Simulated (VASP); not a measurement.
**CaS (rocksalt), LDA relaxation of cell and atoms: the unnamed code's output and VASP's**

Start cell

```yaml
crystal:
  lattice:
    - [0.00000, 2.85658, 2.85658]
    - [2.85658, 0.00000, 2.85658]
    - [2.85658, 2.85658, 0.00000]
  atoms:
    - { symbol: Ca, position: [0.00000, 0.00000, 0.00000] }
    - { symbol: S, position: [0.50000, 0.50000, 0.50000] }
```

The unnamed code printed

```
basis re-selected at this cell: Δ(F+E_penalty+E_count) = +1.212e-4 eV, ΔP = -0.001 GPa vs the last step (what re-selecting the basis moved, of the pressure what is left beyond the Pulay correction that the steps carried, after the strain that the cell walked since its last selection, with what the two solves' SCF thresholds leave and, on support functions, any second-order correction that the steps lacked; it is no measure of the basis error at this ecutwfc). The dense FFT grid was sized anew with the basis: this SCF ran on 27×27×27 points, the steps before it on 30×30×30, so part of this shift can come from that change (see relax.cell in the input reference). This SCF's stress stands 1.81e-2 GPa from its target on what of the cell is left free (relax.cell.stress_tol is 5.00e-2 GPa) and its largest allowed force component is 8.92e-31 eV/Å (relax.f_tol is 5.00e-3 eV/Å): within both
SCF converged after 5 iterations
Free energy (F): -2646.700361 eV
Harris-Foulkes:  -2646.700361 eV  (|F-HF|=1.36e-12)
Internal energy: -2646.700361 eV  (E = F + TS)
E sigma→0 (E₀):  -2646.700361 eV
Fermi energy:    7.476918 eV
--- Per-component energies (eV) ---
  E_band       = -124.394991
  E_kinetic    = 387.851992
  E_local      = -796.502955  (includes V_loc(G=0)·N_el)
  E_nonlocal   = 96.259083
  E_hartree    = 260.016790
  E_xc         = -233.621170
  E_vxc        = -260.540060  (∫ρ·V_xc dr)
  E_paw        = -1385.156872  (= ΣΔE_a)
  E_vpaw       = -71.496649  (= ΣTr[D̂ρ^β])
  E_aug_tail   = -0.000003  (compensation charges beyond the density's cutoff)
  E_ewald      = -975.983589
  E_core_change = 0.436363  (= ΣΔE_core)
  E_smearing   = -0.000000  (= −TS)
  E_closure    = -0.000000  (closes the sum)
  Σ components = -2646.700361   (vs F -2646.700361, Δ=0.00e0)
--- Forces (eV/Å), atoms counted from 1 ---
  atom   1  Ca    -0.00000000     0.00000000     0.00000000
  atom   2  S      0.00000000    -0.00000000     0.00000000
  max |Σ_I F_I| component: 2.25e-30 eV/Å
--- Stress (GPa, compression-positive) ---
       -0.018122      -0.000000      -0.000000
       -0.000000      -0.018122      -0.000000
       -0.000000      -0.000000      -0.018122
  P = ⅓ Tr σ = -0.0181 GPa (-0.181 kbar)
--- Relaxed structure (4 steps of the walk, 4 accepted, 1 SCFs on fresh bases) ---
  F+E_penalty+E_count = -2646.70036114 eV   max|allowed force component| = 8.916e-31 eV/Å   (the final SCF, on the basis selected at the relaxed cell)
  cell:  # Å, volume = 43.0751 Å³
    - [6.942444398890083e-34, 2.7822662730493892, 2.7822662730493892]
    - [2.7822662730493892, -2.1018409676392747e-34, 2.7822662730493892]
    - [2.7822662730493892, 2.7822662730493892, 9.744899012912816e-34]
  atoms:
    - { symbol: Ca, position: [-7.725308202049704e-36, 8.427608947690412e-36, 1.4748315658453752e-35] }
    - { symbol: S, position: [0.5, 0.5, 0.5] }
```

The two codes use different PAW datasets and cutoffs. VASP's cell holds 16 valence electrons and the unnamed code's 16. LDA means the Perdew–Zunger form with relativistic exchange in VASP and the Perdew–Wang form in the unnamed code.

Problem. What does VASP give for the same cell and level of theory?

Solution. relaxed cell vector lengths 3.940, 3.940, 3.940 Å; relaxed cell volume 43.26 Å³.

From OUTCAR

```
k-points           NKPTS =     29   k-points in BZ     NKDIM =     29   number of bands    NBANDS=     15

   NELECT =      16.0000    total number of electrons

   dimension x,y,z NGX =    32 NGY =   32 NGZ =   32
   dimension x,y,z NGXF=    64 NGYF=   64 NGZF=   64

  energy-cutoff  :      600.00
  volume of cell :       43.26
      direct lattice vectors                 reciprocal lattice vectors
     0.000000000  2.786149196  2.786149196    -0.179459162  0.179459162  0.179459162
     2.786149196  0.000000000  2.786149196     0.179459162 -0.179459162  0.179459162
     2.786149196  2.786149196  0.000000000     0.179459162  0.179459162 -0.179459162

 k-points in reciprocal lattice and weights: KPOINTS created by Atomic Simulation Env
   0.00000000  0.00000000  0.00000000       0.002
   0.12500000  0.00000000  0.00000000       0.016
   0.25000000  0.00000000  0.00000000       0.016
   0.37500000  0.00000000  0.00000000       0.016
   0.50000000  0.00000000  0.00000000       0.008
   0.12500000  0.12500000  0.00000000       0.012
   0.25000000  0.12500000  0.00000000       0.047
   0.37500000  0.12500000  0.00000000       0.047
   ...

 E-fermi :   3.4879

 k-point     1 :       0.0000    0.0000    0.0000
  band No.  band energies     occupation
      1     -35.4800      2.00000
      2     -16.7665      2.00000
      3     -16.7665      2.00000
      4     -16.7665      2.00000
      5      -8.4701      2.00000
      6       3.0478      2.00000
      7       3.0478      2.00000
      8       3.0478      2.00000
      9       6.9838      0.00000
     10       6.9838      0.00000
     11       6.9838      0.00000
     12       7.3535      0.00000
     13       7.6853      0.00000
     14       7.6853      0.00000
     15      13.8251      0.00000

 k-point     2 :       0.1250    0.0000    0.0000
  band No.  band energies     occupation
      1     -35.4774      2.00000
      2     -16.8031      2.00000
      3     -16.7691      2.00000
      4     -16.7691      2.00000
      5      -8.3389      2.00000
      6       2.3151      2.00000
      7       2.7772      2.00000
      8       2.7772      2.00000
      9       7.0252      0.00000
     10       7.2371      0.00000
     11       7.2371      0.00000
     12       8.1386      0.00000
     13       8.1531      0.00000
     14       8.1531      0.00000
     15      14.1105      0.00000

 k-point     3 :       0.2500    0.0000    0.0000
  band No.  band energies     occupation
      1     -35.4711      2.00000
      2     -16.8892      2.00000
      3     -16.7754      2.00000
      4     -16.7754      2.00000
      5      -8.0053      2.00000
      6       1.0358      2.00000
      7       2.2614      2.00000
      8       2.2614      2.00000
      9       7.1749      0.00000
     10       7.8759      0.00000
     11       7.8759      0.00000
     12       9.2962      0.00000
     13       9.2962      0.00000
     14       9.5297      0.00000
     15      13.6558      0.00000

 k-point     4 :       0.3750    0.0000    0.0000
  band No.  band energies     occupation
      1     -35.4649      2.00000
      2     -16.9722      2.00000
      3     -16.7818      2.00000
      4     -16.7818      2.00000
      5      -7.6393      2.00000
      6       0.0190      2.00000
      7       1.8558      2.00000
      8       1.8558      2.00000
      9       7.6521      0.00000
     10       8.7344      0.00000
     11       8.7344      0.00000
     12       9.7639      0.00000
     13      10.5907      0.00000
     14      10.5907      0.00000
     15      13.1052      0.00000

 k-point     5 :       0.5000    0.0000    0.0000
  band No.  band energies     occupation
      1     -35.4623      2.00000
      2     -17.0058      2.00000
      3     -16.7844      2.00000
      4     -16.7844      2.00000
      5      -7.4747      2.00000
      6      -0.3690      2.00000
      7       1.7083      2.00000
      8       1.7083      2.00000
      9       8.1992      0.00000
     10       9.1461      0.00000
     11       9.2607      0.00000
     12       9.2607      0.00000
     13      11.5224      0.00000
     14      11.5224      0.00000
     15      11.9469      0.00000

 k-point     6 :       0.1250    0.1250    0.0000
  band No.  band energies     occupation
      1     -35.4765      2.00000
      2     -16.8011      2.00000
      3     -16.7764      2.00000
      4     -16.7764      2.00000
      5      -8.3049      2.00000
      6       2.0394      2.00000
      7       2.8168      2.00000
      8       2.8168      2.00000
      9       6.5858      0.00000
     10       7.6177      0.00000
     11       7.6177      0.00000
     12       7.7116      0.00000
     13       7.8082      0.00000
     14       9.1342      0.00000
     15      14.3152      0.00000

 ...

  Total        0.0000178      0.0000178      0.0000178      0.0000000     -0.0000000      0.0000000
  in kB        0.0006605      0.0006605      0.0006605      0.0000000     -0.0000000      0.0000000
  external PRESSURE =       0.0006605 kB  Pullay stress =       0.0000000 kB

 POSITION                                       TOTAL-FORCE (eV/Angst)
 -----------------------------------------------------------------------------------
      0.00000      0.00000      0.00000         0.000000     -0.000000     -0.000000
      2.78615      2.78615      2.78615        -0.000000      0.000000      0.000000
 -----------------------------------------------------------------------------------
    total drift:                                0.000000     -0.000000     -0.000000

  FREE ENERGIE OF THE ION-ELECTRON SYSTEM (eV)
  ---------------------------------------------------
  free  energy   TOTEN  =       -11.4341013990 eV

  energy  without entropy=      -11.4341013990  energy(sigma->0) =      -11.43410140
```

The LDA relaxation behind this (2 atoms in its input) took 25 s of wall time on one MPI rank of Intel Xeon Platinum 8488C. Launch command: `mpirun -np 1 vasp_std`. The host was shared with other jobs.
